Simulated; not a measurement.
Method: DFT PBE, scalar-relativistic, plane waves, PAW. Cutoff 420 eV, Γ-centred meshes of about 0.25 Å⁻¹ or finer for metals and 0.3 Å⁻¹ for insulators (2π included), Gaussian smearing. Collinear spin where magnetic atoms keep a moment.

All energies are static (0 K, no zero-point motion).

Two forms of ReMoS₄ were relaxed alike.

A. (ferromagnetic moments up to 0.4 μB)

```
CELL_PARAMETERS angstrom
3.22600 0.00000 0.00000
-1.61300 2.79379 0.00000
0.00000 0.00000 13.94717
ATOMIC_POSITIONS crystal
Re 0.00000 0.00000 0.50000
Mo 0.66667 0.33333 0.00000
S 0.00000 0.00000 0.11098
S 0.66667 0.33333 0.39220
S 0.66667 0.33333 0.60780
S 0.00000 0.00000 0.88902
```

B. (no moments)

```
CELL_PARAMETERS angstrom
3.15896 0.00000 0.00000
-1.57948 2.73574 0.00000
0.00000 0.00000 14.25735
ATOMIC_POSITIONS crystal
Re 0.00000 0.00000 0.50000
Mo 0.00000 0.00000 0.00000
S 0.33333 0.66667 0.88762
S 0.33333 0.66667 0.38830
S 0.66667 0.33333 0.61170
S 0.66667 0.33333 0.11238
```

Problem. Which is lower in energy, and by how much?

Solution. A is lower, by 166 meV/atom. A has Re and Mo ordered on 2H molybdenite sites, space group P-6m2 (No. 187), 21.0 Å³/atom and no gap on its mesh; B has space group P-3m1 (No. 164), 20.5 Å³/atom and no gap. Their magnetic states differ too, which can make part of the margin. In A, around Re lie 6 S at 2.39 Å; Mo has 6 S at 2.42 Å; S on its first site is surrounded by 3 Mo at 2.42 Å; 1 more site not described. In B, Re is surrounded by 6 S at 2.42 Å; Mo has 6 S at 2.43 Å; S on its first site has 3 Mo at 2.43 Å; 1 more site not described. Both come from trial cells of a structure search.

Weakly bound directions are ill-defined at this level, which has no dispersion term (P-6m2, P-3m1), and this can change margins and order among such cells. These runs have no spin–orbit coupling, which can matter for Re. In P-3m1 an odd number of electrons in the primitive cell allows no gap without spin; a larger cell or a magnetic state could open one. Another magnetic order may lie lower. Trial moments fell under 0.15 μB along the way in P-3m1; another start might hold them. Cells relaxed within their symmetry can be saddle points.

Cost: 3 of the runs behind this (PBE cell relaxation; inputs of 6 atoms) took 29 s to 2.1 min of wall time each, on one thread of Arm Neoverse V2. Launch command: `dft run input.yaml --threads 1 --pin off --max-ram 2560MiB --backend cpu --events-out ev --progress --plain --runs-dir out`. The hosts were shared, so the times are rough. The program was a development build.
